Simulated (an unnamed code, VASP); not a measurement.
One calculation of Al3Cu, two programs

```
CELL_PARAMETERS angstrom
-2.60667 2.60667 2.60667
2.60667 -2.60667 2.60667
2.60667 2.60667 -2.60667
ATOMIC_POSITIONS crystal
Al 0.00000 0.50000 0.50000
Al 0.50000 0.00000 0.50000
Al 0.50000 0.50000 0.00000
Cu 0.00000 0.00000 0.00000
```

Alike in both runs: task single point; functional PBE; k mesh 6 × 6 × 6; occupations gaussian, width 0.1 eV; no spin polarisation.

|  | VASP | unnamed code |
| --- | --- | --- |
| version | VASP 6.6.1 | unnamed code |
| potentials or method | VASP PAW PBE potentials, release 64 (Al, Cu) | scalar-relativistic, plane waves, PAW |
| plane-wave cutoff (eV) | 520 | 420 |
| valence electrons in the cell | 20 | 28 |

VASP gave:

```
gap on the k mesh at the Fermi level (eV) : none
pressure (GPa)                            : 1.9
```

Problem. What did the unnamed code give for the same quantities?

Solution. gap on the k mesh at the Fermi level (eV): none; pressure (GPa): 2.3.

A gap of «none» marks a metal or a gap that the smearing closes. The functional is the same, so the differences come from potentials, cutoffs and numerics. The two sets of potentials don't hold the same shells in valence.

Run times:

|  | VASP | unnamed code |
| --- | --- | --- |
| wall time | not given | 1.4 s |
| run on | 1 core | 1 thread |
| processor | AMD EPYC 7571 | Arm Neoverse V2 |
| launch command | `mpirun -np 1 vasp_std > vasp.out` | `dft run input.yaml --threads 1 --pin off --max-ram 2560MiB --backend cpu --events-out ev --progress --plain --runs-dir out` |

Each run was timed once on a shared host, so it is rough. A run may also have computed things that aren't shown. The unnamed code was a development build.
